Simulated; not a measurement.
**From the elastic tensor of GeS to moduli and sound speeds**

The calculation used DFT PBE, scalar-relativistic, plane waves, PAW. Plane waves to 420 eV; Γ-centred k mesh 6×6×6; fixed occupations. No spin polarisation.

Space group Fdd2 (No. 43), orthorhombic, a = 11.721 Å, b = 12.009 Å, c = 6.871 Å. Ge is surrounded by 3 S at 2.41–2.45 Å; S is surrounded by 3 Ge at 2.41–2.45 Å.

It was reached by relaxing an invented guess, and it needn't be the stable form of this composition.

Relaxed-ion constants (GPa, on the Cartesian axes of the calculation):
```
26.0  2.6  6.5  0.0  0.0  0.0
 2.6 37.5 11.7  0.0  0.0  0.0
 6.5 11.7  6.8  0.0  0.0  0.0
 0.0  0.0  0.0 11.0  0.0  0.0
 0.0  0.0  0.0  0.0  7.2  0.0
 0.0  0.0  0.0  0.0  0.0  6.9
```

Density 2.876 g/cm³; 8 atoms in 241.78 Å³.

With S = C⁻¹: B_V = (C11+C22+C33+2(C12+C13+C23))/9, G_V = (C11+C22+C33−C12−C13−C23+3(C44+C55+C66))/15, 1/B_R = S11+S22+S33+2(S12+S13+S23), 15/G_R = 4(S11+S22+S33−S12−S13−S23)+3(S44+S55+S66); Hill is their mean. Then v_l = √((B+4G/3)/ρ), v_t = √(G/ρ), v_m = [(2/v_t³+1/v_l³)/3]^(−1/3) and Θ = (ħ/k_B)·v_m·(6π²n/V)^(1/3) for n atoms in the volume V; E = 9BG/(3B+G), ν = (3B−2G)/(2(3B+G)) and A^U = 5G_V/G_R + B_V/B_R − 6.

```
Bulk modulus, Voigt / Reuss / Hill          : 12.4 / 5.5 / 8.9 GPa
Shear modulus, Voigt / Reuss / Hill         : 8.3 / 3.2 / 5.8 GPa
Young's modulus                             : 14 GPa
Poisson ratio                               : 0.235
Pugh ratio B/G                              : 1.55 (under 1.75, the rule of thumb for brittle)
Universal anisotropy index                  : 9.38
Longitudinal and transverse sound speeds    : 2402 and 1414 m/s
Debye temperature from the mean sound speed : 150 K
```

Cost: the PBE elastic-constant run behind this (8 atoms in its input) took 30 min on 4 threads of Arm Neoverse V2, with a peak memory of 1.4 GiB. The command was `dft run input.yaml --threads 4 --pin off --max-ram 8192MiB --backend cpu --events-out ev --progress --plain --runs-dir out`. The host was shared, and the program was a development build.
